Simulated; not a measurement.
**Two states of CrBrO**

```
CELL_PARAMETERS angstrom
3.88177 -0.00092 -0.02951
-0.00077 3.21629 -0.02157
-0.06386 -0.05578 8.55733
ATOMIC_POSITIONS crystal
Cr 0.25885 0.25922 0.09986
Cr 0.75348 0.75574 0.89921
O 0.25681 0.75171 0.96276
O 0.76994 0.26778 0.03093
Br 0.23932 0.75726 0.32406
Br 0.76303 0.25903 0.68239
```

Single point with r2SCAN. Cutoff 500 eV, PAW datasets, 5×6×2 (shifted by 0.5, 0.5, 0.5 steps) k mesh, fermi-dirac filling (width 0.1 eV).

State A: Cr1 up, Cr2 up (collinear spin). State B: Cr1 up, Cr2 down (collinear spin).

Question: Which state is lower, and how do they differ?

Answer: State A is lower by 4.0 meV an atom at zero smearing.

```
state  free energy (meV/atom)  largest moment in a small sphere (μB)  net moment (μB/cell)  gap on mesh (eV)  pressure (GPa)  largest force (eV/Å)
    A                     0.0                                   2.46                  6.00              1.46             1.8                  1.83
    B                     4.0                                   2.43                  0.00              1.85             1.7                  1.81
```

Origin: a strained cell with displaced atoms, so it need not be a known compound. Caveats: an odd or shifted mesh can miss the band edges, so this level's true gap may be smaller; atoms or cell far from equilibrium.

Of two timed runs behind this (inputs of 6 atoms), the shorter took 1.8 min of wall time and the longer 2.8 min, on one thread (processor not recorded). The program was a development build.
